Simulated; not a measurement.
Method: DFT PBE, scalar-relativistic, plane waves, PAW. All cells share a 420 eV cutoff and Γ-centred k meshes spaced at most about 0.3 Å⁻¹ (about 0.25 or finer for metals, 2π included). Spin is collinear in cells that carry moments; the others ran without spin or lost their moments.

These are static total energies at zero pressure.

Question: Order these relaxed structures of TiTeW3 by energy, lowest first, with the energy over the lowest of them.
A.
(parallel moments up to 0.6 μB)
```
Ti Te W
1.0
     4.84640    0.00000    0.00000
     0.00000    4.84640    0.00000
     0.00000    0.00000    4.84640
Ti Te W
1 1 3
Direct
  0.00000 0.00000 0.00000
  0.50000 0.50000 0.50000
  0.00000 0.50000 0.50000
  0.50000 0.00000 0.50000
  0.50000 0.50000 0.00000
```

B.
(no moments)
```
Ti Te W
1.0
     4.60337    0.00000    0.00000
     0.00000    4.60337    0.00000
     0.00000    0.00000    4.83102
Ti Te W
1 1 3
Direct
  0.00000 0.00000 0.50000
  0.00000 0.00000 0.00000
  0.00000 0.50000 0.50000
  0.50000 0.00000 0.50000
  0.50000 0.50000 0.00000
```

C.
(no moments)
```
Ti Te W
1.0
     4.68372    0.00000    0.00000
     0.00000    4.68372    0.00000
     0.00000    0.00000    4.68372
Ti Te W
1 1 3
Cartesian
  2.3419 2.3419 2.3419
  0.0000 0.0000 0.0000
  0.0000 2.3419 2.3419
  2.3419 0.0000 2.3419
  2.3419 2.3419 0.0000
```

Answer: C (0 meV/atom), B (251 meV/atom), A (404 meV/atom). Forms: C antiperovskite type, Pm-3m; B P4/mmm; A antiperovskite type, Pm-3m. Counting Ti or W atoms around Te (for each partner element, those within 1.25 times its shortest distance or 1.15 times the sum of covalent radii, where it is the nearest in units of that sum or under 1.3; a plus sign parts groups by distance over the sum of covalent radii): C has Te 12; B has Te 2+12; A has Te 6. All come from invented guesses. The lowest form computed isn't among them: it has space group P6/mmm (No. 191), 25.7 Å³/atom and lies 0.32 eV/atom below the best shown. Even the lowest of the cells shown lies +1.95 eV/atom against the elements.

These runs have no spin–orbit coupling, which can matter for Te and W. The magnetic state reached may not be the lowest. Cells relaxed within their symmetry can be saddle points. Some structure types and database cells were kept out of the candidates from the start, so a known form may be missing.
